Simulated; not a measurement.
Theory: DFT PBE, scalar-relativistic, plane waves, PAW. Cutoff 420 eV, Γ-centred meshes of about 0.25 Å⁻¹ or finer for metals and 0.3 Å⁻¹ for insulators (2π included), Gaussian smearing. No spin polarisation.

Temperature and zero-point effects are left out.

Two forms of Sr2AlO were relaxed alike.

A.

```yaml
crystal:
  lattice:
    - [6.27908, 0.00000, 0.00000]
    - [0.00000, 3.81180, 0.00000]
    - [0.00000, 0.00000, 8.36929]
  atoms:
    - { symbol: Sr, position: [0.25000, 0.50000, 0.87786] }
    - { symbol: Sr, position: [0.75000, 0.50000, 0.12214] }
    - { symbol: Sr, position: [0.75000, 0.00000, 0.76531] }
    - { symbol: Sr, position: [0.25000, 0.00000, 0.23469] }
    - { symbol: Al, position: [0.00000, 0.50000, 0.50000] }
    - { symbol: Al, position: [0.50000, 0.50000, 0.50000] }
    - { symbol: O, position: [0.00000, 0.00000, 0.00000] }
    - { symbol: O, position: [0.50000, 0.00000, 0.00000] }
```

B.

```yaml
crystal:
  lattice:
    - [3.81565, 0.00000, 0.00000]
    - [-1.90782, 3.30445, 0.00000]
    - [0.00000, 0.00000, 16.26090]
  atoms:
    - { symbol: Sr, position: [0.66667, 0.33333, 0.88451] }
    - { symbol: Sr, position: [0.33333, 0.66667, 0.11549] }
    - { symbol: Sr, position: [0.66667, 0.33333, 0.29750] }
    - { symbol: Sr, position: [0.33333, 0.66667, 0.70250] }
    - { symbol: Al, position: [0.33333, 0.66667, 0.44975] }
    - { symbol: Al, position: [0.66667, 0.33333, 0.55025] }
    - { symbol: O, position: [0.00000, 0.00000, 0.80265] }
    - { symbol: O, position: [0.00000, 0.00000, 0.19736] }
```

Question: Which is lower in energy, and by how much?

Answer: They are level within the accuracy (5 meV/atom apart, with B the lower in these runs). A has space group Pmma (No. 51), 25.0 Å³/atom and no gap on its mesh; B has space group P-3m1 (No. 164), 25.6 Å³/atom and no gap. In A, around Sr on its first site lie 4 O at 2.67 Å, 2 Al at 3.53 Å and 10 Sr at 3.54–3.81 Å; Al has 2 Al at 3.14 Å, 4 Sr at 3.32 Å, 2 Sr at 3.53 Å and 2 Al at 3.81 Å; around O lie 2 Sr at 2.51 Å, 4 Sr at 2.67 Å and 2 O at 3.14 Å; 1 more site not described. In B, around Sr on its first site lie 3 O at 2.57 Å and 9 Sr at 3.69–3.82 Å; Al is surrounded by 3 Al at 2.74 Å and 3 Sr at 3.31 Å; around O lie 3 Sr at 2.57 Å and 3 Sr at 2.74 Å; 1 more site not described. Both come from trial cells of a structure search, whose lowest cell (C2/m, 27.2 Å³/atom) lies 99 meV/atom below the lower of the two.

For metals, differences of a few meV/atom aren't resolved. Trial moments fell under 0.15 μB along the way in Pmma and P-3m1; another start might hold them. With atoms moved at random, B ended within 5 meV/atom of its own energy, in a cell of lower symmetry. With atoms moved at random, A came back. Some candidate types were left out of the draw beforehand, so a known form may be missing.

Wall time of the runs with 8 atoms in the input, where recorded: PBE single point (4 runs), 4.2 to 15 s each; PBE cell relaxation (3 runs), 37 s to 3 min each. They ran on one thread of AMD EPYC 9R45 (Zen 5). Launch command: `dft run input.yaml --threads 1 --pin off --max-ram 2560MiB --backend cpu --events-out ev --progress --plain --runs-dir out`. This isn't a like-for-like benchmark. The hosts were shared, and the program was a development build.
